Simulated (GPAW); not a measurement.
The system is GaF.

```
Ga F
1.0
     0.00000    2.57696    2.57696
     2.57696    0.00000    2.57696
     2.57696    2.57696    0.00000
Ga F
1 1
Direct
  0.25000 0.25000 0.25000
  0.00000 0.00000 0.00000
```

The cell was built by a generator and needn't be a form met in nature.

Base run:

| Property | Result |
| --- | --- |
| Program | GPAW 26.7.0 |
| Functional | BLYP |
| Potentials or basis | PAW data sets generated in the run's folder for this functional |
| Cutoff | 800 eV |
| Basis | pw |
| k mesh | 9 × 9 × 9 |
| Occupations | fermi-dirac, width 0.05 eV |
| Spin | no spin polarisation |

Its results: band gap on the k mesh 1.26 eV, direct; pressure 16.1 GPa.

The run is repeated on the same cell with these changes: functional from BLYP to PBEsol; band points from 60 to 100. What comes out?

Band gap on the k mesh 0.89 eV, direct; pressure 9.3 GPa.

Caveats: the mesh misses the band edges, which the band path finds closer together; so large a pressure means that the cell lies far from this level's equilibrium, or that cutoff or potentials fall short (some runs).

Wall-clock times with 2 atoms in the input: BLYP band structure, 24 s; PBEsol band structure, 36 s. They ran on one thread of Arm Neoverse V2. This isn't a like-for-like benchmark. The hosts were shared with other jobs.
